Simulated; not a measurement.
# ZnCdTe2: the cost of one run

Program: an electronic-structure code. Level of theory: DFT PBE, scalar-relativistic, plane waves, PAW. These are calculated values, not measurements.

1 further run of the same task is left out (it didn't finish).

**1. The system as given**

It takes space group P-4m2 (No. 115, tetragonal). The conventional cell has a = 4.511 Å, b = 4.511 Å, c = 6.438 Å, α = 90.00°, β = 90.00°, γ = 90.00°. Zn (site symmetry -4m2) is surrounded by 4 Te at 2.70 Å. Around Cd (site symmetry -4m2) lie 4 Te at 2.85 Å. Around Te (site symmetry 2mm) lie 2 Zn at 2.70 Å and 2 Cd at 2.85 Å.

Coordinates:

```cif
data_structure
_symmetry_space_group_name_H-M 'P-4m2'
_symmetry_Int_Tables_number 115
_cell_length_a 4.5107
_cell_length_b 4.5107
_cell_length_c 6.4381
_cell_angle_alpha 90.000
_cell_angle_beta 90.000
_cell_angle_gamma 90.000
_cell_volume 130.99
loop_
_atom_site_label
_atom_site_type_symbol
_atom_site_symmetry_multiplicity
_atom_site_Wyckoff_symbol
_atom_site_fract_x
_atom_site_fract_y
_atom_site_fract_z
_atom_site_occupancy
Zn1 Zn 1 c 0.50000 0.50000 0.50000 1
Cd1 Cd 1 a 0.00000 0.00000 0.00000 1
Te1 Te 2 g 0.50000 0.00000 0.26972 1
```

It is the end of an earlier relaxation with the same method, from a generated guess; it needn't be the stable form of this composition. At a tolerance of 0.02 Å it has space group P-4m2 (No. 115); it has 32.75 Å³/atom, an uncorrected energy of -0.45 eV/atom over the elements and, on its mesh, gap 0.72 eV.

**2. Dielectric function, independent particles**

input.yaml reads:

```yaml
crystal:
  lattice:
    - [4.5106990105, 0.0, 0.0]
    - [0.0, 4.5106990105, 0.0]
    - [0.0, 0.0, 6.4381156553]
  atoms:
    - { symbol: Zn, position: [0.5, 0.5, 0.5] }
    - { symbol: Cd, position: [0.0, 0.0, 0.0] }
    - { symbol: Te, position: [0.5, 0.0, 0.2697190502] }
    - { symbol: Te, position: [0.0, 0.5, 0.7302809498] }
basis:
  ecutwfc: 420
kpoints:
  mp_grid: { grid: [6, 6, 4] }
hamiltonian:
  xc: pbe
scf:
  occupations: { method: gaussian, width: 0.02 }
  n_extra_bands: 16
output:
  forces: false
  stress: false
  eigenvalues: true
  optics: { e_range: [0, 14], sigma: 0.1, nscf_kmesh: { grid: [9, 9, 6] } }
checkpoint:
  read: start.run
  write: ck
  compress: false
  write_wavefunctions: false
  write_every: 100000
```

Command:

```sh
$ dft run input.yaml --threads 1 --pin off --max-ram 2560MiB --backend cpu --events-out ev --progress --plain --runs-dir out
```

**Question.** How long does this run take on 1 thread of Intel Xeon at 2.70GHz, shared host, and how much memory does it need?

About 2.9 min, with a peak of 1.3 GiB.
